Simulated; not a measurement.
**ThSi2 (I4_1/amd): other levels of theory at one geometry**

The task here is to estimate one member of a computed series from the others.

Computed with an electronic-structure code (DFT at several levels, plane waves, PAW, unless a step's input says otherwise).

1 further run of the same task is left out (it didn't finish).

## The system as given

Symmetry: I4_1/amd, No. 141, tetragonal system. Conventional cell: a = 4.132 Å, b = 4.132 Å, c = 14.454 Å, α = 90.00°, β = 90.00°, γ = 90.00°. Around Th (site symmetry -4m2) lie 12 Si at 3.16 to 3.17 Å. Si (site symmetry 2mm) has 3 Si at 2.39 to 2.41 Å and 6 Th at 3.16 to 3.17 Å as nearest neighbours.

Coordinates:

```xyz
6
Lattice="-2.0662 2.0662 7.2272 2.0662 -2.0662 7.2272 2.0662 2.0662 -7.2272" Properties=species:S:1:pos:R:3 pbc="T T T"
Th    0.0000    0.0000    0.0000
Th    0.0000    2.0662    3.6136
Si    0.0000    0.0000    6.0239
Si    2.0662    0.0000    2.4104
Si    2.0662    0.0000    4.8168
Si    0.0000    0.0000    8.4304
```

An earlier run at PBE left this cell at 20.570 Å³/atom and 0.00 GPa (10×10×10 mesh), no gap.

Levels to run: PBE+SOC; r²SCAN; PBEsol; LDA. Hardware: 4 threads of Arm Neoverse V1, shared host.

Set-up of the first run:

Input file input.yaml:

```yaml
crystal:
  lattice:
    - [-2.0662427791, 2.0662427791, 7.2271735754]
    - [2.0662427791, -2.0662427791, 7.2271735754]
    - [2.0662427791, 2.0662427791, -7.2271735754]
  atoms:
    - { symbol: Th, position: [0.0, 0.0, 0.0] }
    - { symbol: Th, position: [0.75, 0.25, 0.5] }
    - { symbol: Si, position: [0.4167564731, 0.4167564731, 0.0] }
    - { symbol: Si, position: [0.1667564731, 0.6667564731, 0.5] }
    - { symbol: Si, position: [0.3332435269, 0.8332435269, 0.5] }
    - { symbol: Si, position: [0.5832435269, 0.5832435269, 0.0] }
basis:
  ecutwfc: 420
  ecutrho_ratio: 4
kpoints:
  mp_grid: { grid: [10, 10, 10] }
hamiltonian:
  xc: pbe
scf:
  occupations: { method: gaussian, width: 0.05 }
output:
  forces: true
  stress: true
  eigenvalues: true
  populations: true
  hubbard: { sites: [{ species: Th, l: f }] }
  dos: { projected: true, de: 0.02 }
  write_density: true
  write_potential: true
  elf: true
  volumetric_format: npy
magnetization:
  noncollinear: true
  spin_orbit: true
```

On the command line:

```
$ dft run input.yaml --threads 4 --pin off --max-ram 8192MiB --backend cpu --events-out ev --progress --plain --runs-dir out
```

Steps of the session up to this table: PBE+SOC; r²SCAN; PBEsol; LDA.

One table of the session follows, with a row left open; its other results are not shown here.

| level | pressure (GPa) |
| --- | --- |
| PBE | 0.0 |
| LDA | -4.8 |
| PBEsol | -3.1 |
| PBE+SOC | -0.3 |
| r²SCAN | ? |

Estimate the missing values for r²SCAN.

The run gave: pressure (GPa): -0.2. In the column «pressure (GPa)» it lies between PBE+SOC (-0.3) and PBE (0.0).

The pressure runs from -4.8 GPa (LDA) to 0.0 GPa (PBE); a negative pressure means that level wants a smaller cell, a positive one a larger cell. Total energies of different levels have different zeros and can't be compared.

Wall time of the runs with 6 atoms in the input: PBEsol single point, 7.7 s; LDA single point, 7.8 s; r2SCAN single point, 19 s; PBE single point, 47 s; PBE single point with spin-orbit coupling, 74 s. They ran on 4 threads of Arm Neoverse V1. Each time covers all that its run computed. The machines were shared with other jobs. The program was a development build.
